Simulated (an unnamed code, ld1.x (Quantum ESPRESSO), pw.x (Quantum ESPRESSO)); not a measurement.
## Equation-of-state test of one TM potential (vanadium (V))

```
Element                 : V
Generator               : ld1.x (Quantum ESPRESSO) 7.5
Type                    : norm-conserving Troullier–Martins (Kleinman–Bylander form)
Functional              : PBEsol
Relativity              : scalar-relativistic
Frozen core             : [Ar]
Valence charge          : 5
Reference configuration : 3d3 4s1.5 4p0 (charge +0.5)
Partial waves           : 4s (bound): rc 2.80 bohr; 4p (bound, empty): rc 3.35 bohr; 3d (bound): rc 2.15 bohr
Local potential         : all-electron potential smoothed inside 2.65 bohr (lloc = -1)
Core correction         : Bessel-smoothed model core inside 1.20 bohr
```

Crystal test: bcc V in pw.x 7.5, no spin, 16³ k-points, Fermi–Dirac smearing 0.01 Ry, cutoffs 75/300 Ry. The reference is all-electron LAPW (unnamed code) with the same functional, mesh and smearing; V0 and B0 come from Birch–Murnaghan fits to the pressures at five volumes. Errors are pseudo minus all-electron; Δ is the rms difference of the E(V) curves that follow from these fits, minima aligned, over ±6 % about the mean V0. Mesh and smearing are coarse, so the numbers serve the comparison and aren't converged zero-temperature values; the lattice is a test structure that the element need not adopt.

All-electron: a0 = 2.962 Å (V0 = 12.99 Å³/atom), B0 = 194.1 GPa.

Q: How far does the potential miss the all-electron equation of state?

A: mean pressure error (GPa): +3.70; a0 (Å): 2.979; a0 error (%): +0.60; B0 error (%): +0.1; Δ (meV/atom): 10.0. The largest radius (3.35 bohr) exceeds half the bond length (2.42 bohr), so the spheres overlap, which is one possible source of error among others. This is a poor potential for the solid.

| V (Å³/atom) | P all-electron (GPa) | P pseudo (GPa) |
| --- | --- | --- |
| 12.276 | 12.20 | 16.63 |
| 12.599 | 6.29 | 10.32 |
| 12.922 | 1.03 | 4.70 |
| 13.245 | -3.64 | -0.30 |
| 13.568 | -7.79 | -4.74 |

Q: At the middle volume, how do free energy and pressure move when the wave cutoff is lowered (ecutrho kept at four times it)?

A:

```tsv
cutoff (Ry)	shift of F (meV/atom)	shift of P (GPa)
34	+3297.3	-165.62
45	+373.6	-31.81
60	+4.2	-0.78
```

The run at the middle volume (145 k-points, 7 iterations) took about 14 s on one core of a shared host (Neoverse-V1, 32 threads, 247 GiB, load 25).
